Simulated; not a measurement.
Theory: DFT PBE, scalar-relativistic, plane waves, PAW. Settings: cutoff 420 eV, Γ-centred meshes spaced at most about 0.3 Å⁻¹, and about 0.25 Å⁻¹ or finer for metals (2π included), Gaussian smearing. No spin polarisation.

All energies are static (0 K, no zero-point motion).

Two forms of Si3Sn were relaxed alike.

A.

```
Si Sn
1.0
     5.02350    0.00000    0.00000
     0.00000    5.02350    0.00000
     0.00000    0.00000    6.56886
Si Sn
6 2
Direct
  0.00000 0.00000 0.82118
  0.50000 0.00000 0.74456
  0.50000 0.50000 0.17882
  0.50000 0.50000 0.82118
  0.00000 0.00000 0.17882
  0.00000 0.50000 0.25544
  0.00000 0.50000 0.66051
  0.50000 0.00000 0.33949
```

B.

```
Si Sn
1.0
     3.28402    0.00000    0.00000
     0.00000    3.28402    0.00000
     0.00000    0.00000    6.77703
Si Sn
3 1
Cartesian
  0.0000 0.0000 0.0000
  1.6420 1.6420 1.2617
  1.6420 1.6420 5.5153
  0.0000 0.0000 3.3885
```

Question: Which would you expect to be lower, and how large is the difference?

Answer: A is lower, by 78 meV/atom. A has space group P4/nmm (No. 129), 20.7 Å³/atom and no gap on its mesh; B has space group P4/mmm (No. 123), 18.3 Å³/atom and no gap. Counting Si atoms around Sn (those within 1.25 times the shortest such distance or 1.15 times the sum of covalent radii; the shortest distance is added where it is long for a bond), A has Sn 5 and B has Sn 10 from 3.1 Å. The lower one is the more open, so pressure narrows the difference. Even the lower one lies +0.35 eV/atom against the reference forms of the elements (uncorrected), so neither is stable at this level. In A, Si on a site of symmetry 2mm has 1 Si at 2.35 Å, 2 Si at 2.56 Å and 2 Sn at 2.72 Å; around Si on a site of symmetry 4mm lie 4 Si at 2.56 Å and 1 Sn at 2.66 Å; Sn has 5 Si at 2.66–2.72 Å. In B, around Si on a site of symmetry 4/mmm lie 8 Si at 2.64 Å, 4 Si at 3.28 Å and 2 Sn at 3.39 Å; Si on a site of symmetry 4mm has 5 Si at 2.52–2.64 Å, 4 Sn at 3.15 Å and 4 Si at 3.28 Å; around Sn lie 8 Si at 3.15 Å, 4 Sn at 3.28 Å and 2 Si at 3.39 Å. Origin: A, invented, then shaken at random and relaxed again; B, invented.

Cells relaxed within their symmetry can be saddle points.
